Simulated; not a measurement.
The cell is InGaP₂, ordered on the zincblende lattice (P-4m2) with 8 atoms a cell; cell and atoms were relaxed with r2SCAN. It is tetragonal, P-4m2 (No. 115); conventional cell a = 4.005 Å, c = 11.425 Å, 22.91 Å³ an atom. Ga has 4 P at 2.39–2.40 Å; P has 4 Ga at 2.40 Å; P has 2 Ga at 2.39 Å and 2 In at 2.53 Å; In has 4 P at 2.53 Å; P has 4 In at 2.53 Å.

```
Ga P In
1.0
     4.00525    0.00000    0.00000
     0.00000    4.00525    0.00000
     0.00000    0.00000   11.42482
Ga P In
2 4 2
Direct
  0.50000 0.00000 0.88466
  0.00000 0.50000 0.11534
  0.50000 0.50000 0.00000
  0.00000 0.00000 0.22953
  0.50000 0.50000 0.50000
  0.00000 0.00000 0.77047
  0.50000 0.00000 0.36533
  0.00000 0.50000 0.63467
```

The questions ask for values computed with a plane-wave code on this geometry. The cell comes from a prototype generator: it can be a known phase or a hypothetical one. No magnetic order is allowed.

Problem. Is there a gap with PBE, and of what kind?

Solution. The PBE gap is direct at Γ: 0.98 eV.

Problem. How does the gap change from PBE to PBE+SOC (6×6×2)?

Solution. The PBE+SOC gap is direct at Γ: 0.95 eV. The gap differs by -0.03 eV from PBE's.

Problem. Estimate the gap with HSE06 on 4×4×2.

Solution. The HSE06 gap is direct at Γ: 1.84 eV. The gap differs by +0.86 eV from PBE's.

Problem. Order these levels by the gap that they give, smallest first.
A. PBE0
B. r2SCAN
C. HSE06
D. PBE

Solution. D (0.98 eV), B (1.43 eV), C (1.84 eV), A (2.48 eV).

Problem. Roughly how does the cost of the HSE06 run (4×4×2) compare with r2SCAN's (6×6×2)?

Solution. About 9 times as much (6 core-minutes against 40 core-seconds, on 4 threads of Arm Neoverse V2, on a shared host).

Problem. What are ε∞ and the Born charges with r2SCAN?

Solution. ε∞: 9.62 along x and y, 9.68 along z. Born charges, averaged over directions: Ga +2.28, P -2.50 to -2.26, In +2.49 e.

Only the levels marked +SOC include spin-orbit coupling.

The meshes of the hybrids are coarse, so their gaps aren't converged to the digits shown.
